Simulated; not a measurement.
**ZrO2: band gap under strain**

Aim: follow the gap of ZrO2 built on the fluorite prototype through these states: +5.3 % biaxial strain in x and y, z held; -1.2 % biaxial strain in the (111) plane, free along [111]; -2.9 % strain along z alone. The table at the end shows which levels were run.

The runs shown are made with an electronic-structure code. PAW datasets, plane waves. No spin polarisation and no zero-point or thermal motion.

## Step 1: Starting point

The unstrained cell was relaxed with r2SCAN; in each strained cell the atoms were relaxed again with r2SCAN. Names of k-points are those of the unstrained zone, where strain can split equivalent points. First state: +5.3 % biaxial strain in x and y, z held.

The symmetry is I4/mmm (No. 139, tetragonal); a = 3.788 Å, c = 5.089 Å in the conventional setting, 12.17 Å³ an atom. Zr has 8 O at 2.28 Å; O has 4 Zr at 2.28 Å and 2 O at 2.54 Å.

Coordinates:

```xyz
3
Lattice="0.0000 2.6786 2.5447 2.6786 0.0000 2.5447 2.6786 2.6786 0.0000" Properties=species:S:1:pos:R:3 pbc="T T T"
Zr    0.0000    0.0000    0.0000
O     1.3393    1.3393    1.2724
O     4.0178    4.0178    3.8171
```

## Step 2: +5.3 % biaxial strain in x and y, z held: PBE

input.yaml

```yaml
crystal:
  lattice:
    - [0.0, 2.6785655222, 2.5447135875]
    - [2.6785655222, 0.0, 2.5447135875]
    - [2.6785655222, 2.6785655222, 0.0]
  atoms:
    - { symbol: Zr, position: [0.0, 0.0, 0.0] }
    - { symbol: O, position: [0.25, 0.25, 0.25] }
    - { symbol: O, position: [0.75, 0.75, 0.75] }
kpoints:
  mp_grid: { grid: [8, 8, 8] }
  band_path:
    path:
      - [0.0, 0.0, 0.0]
      - [0.5, 0.0, 0.5]
      - [0.625, 0.25, 0.625]
      - [0.375, 0.375, 0.75]
      - [0.5, 0.5, 0.5]
      - [0.5, 0.25, 0.75]
    npoints: 1
hamiltonian:
  xc: pbe
scf:
  occupations: { method: fermi_dirac, width: 0.02 }
  n_extra_bands: 4
output:
  forces: true
  stress: true
  eigenvalues: true
```

After this run come: +5.3 % biaxial strain in x and y, z held: r2SCAN; +5.3 % biaxial strain in x and y, z held: HSE06; -1.2 % biaxial strain in the (111) plane, free along [111]: PBE; -1.2 % biaxial strain in the (111) plane, free along [111]: r2SCAN; -1.2 % biaxial strain in the (111) plane, free along [111]: HSE06; -2.9 % strain along z alone: PBE; -2.9 % strain along z alone: r2SCAN; -2.9 % strain along z alone: HSE06.

Before running it: what results should come out?

The runs gave:

Least gap in eV (negative: overlap):

```
                                                     state   PBE  r2SCAN  HSE06
                  +5.3 % biaxial strain in x and y, z held  2.51    2.99   4.05
-1.2 % biaxial strain in the (111) plane, free along [111]  3.39    3.92   5.02
                               -2.9 % strain along z alone  3.07    3.60   4.69
```

What this shows: Where both were run, the HSE06 gap lies +1.54 to +1.62 eV from PBE's, each on its own k points. In PBE the gap is least under +5.3 % biaxial strain in x and y, z held (2.51 eV) and largest under -1.2 % biaxial strain in the (111) plane, free along [111] (3.39 eV).

Wall-clock times with 3 atoms in the input: PBE single point (3 runs), 0.7 to 0.79 s each; r2SCAN single point (3 runs), 1.5 to 2.1 s each; HSE06 single point (3 runs), 22 to 24 s each. They ran on 4 threads (processor not recorded). This isn't a like-for-like benchmark. The program was a development build.
